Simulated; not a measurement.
**What DFT gives for Zr2SnSb3**

```
Sn Zr Sb
1.0
     4.15650   -0.05238    0.13601
    -0.05238    4.11404   -0.15461
     0.30019   -0.34126    8.79236
Sn Zr Sb
1 2 3
Cartesian
  0.0254 0.0810 0.0536
  0.2325 1.8015 6.3149
  2.2283 -0.0429 2.3853
  2.2993 1.6940 8.7173
  4.0722 1.9589 3.5160
  2.1458 3.8695 5.3101
```

Method: PBE, no spin polarisation; PAW, plane waves to 420 eV, 4×5×2 (shifted by 0.5, 0.5, 0 steps) mesh, fermi-dirac occupations (width 0.1 eV), atoms fixed.

(1) Which atom feels the largest force, and which way?

(2) Metal or insulator?

(3) Is the cell too large or too small?

(4) What is the formation energy?

Origin: a known structure type with other elements, at an estimated volume, so it need not be a known compound. Caveats: the k mesh is coarse if the cell is a metal.

Results:

(1) The largest is on Zr2: 1.12 eV/Å, components (-0.70, 0.20, 0.85). It makes 132° with the line to a nearest neighbour, Sb5 at 2.96 Å.

(2) It is a metal, with about 2.7 states/eV a cell as the mean within 0.25 eV of the Fermi level, mostly Zr d (53 %) and Sb p (31 %).

(3) The pressure is -0.4 GPa (compression positive), so with the atoms held at these fractions the cell is close to zero pressure; the forces are large, so a full relaxation may end otherwise. The principal stresses -5.1, 1.4, 2.5 GPa differ, so its shape would change too.

(4) -0.43 eV an atom against the elements' usual phases (free molecules for gases, crystals otherwise, with no correction for O₂ or N₂), so it is bound against them; other compounds may still compete. Relaxing would lower it.

Run time: the run behind this (6 atoms in its input) took 61 s of wall time on one thread (processor not recorded). The program was a development build.
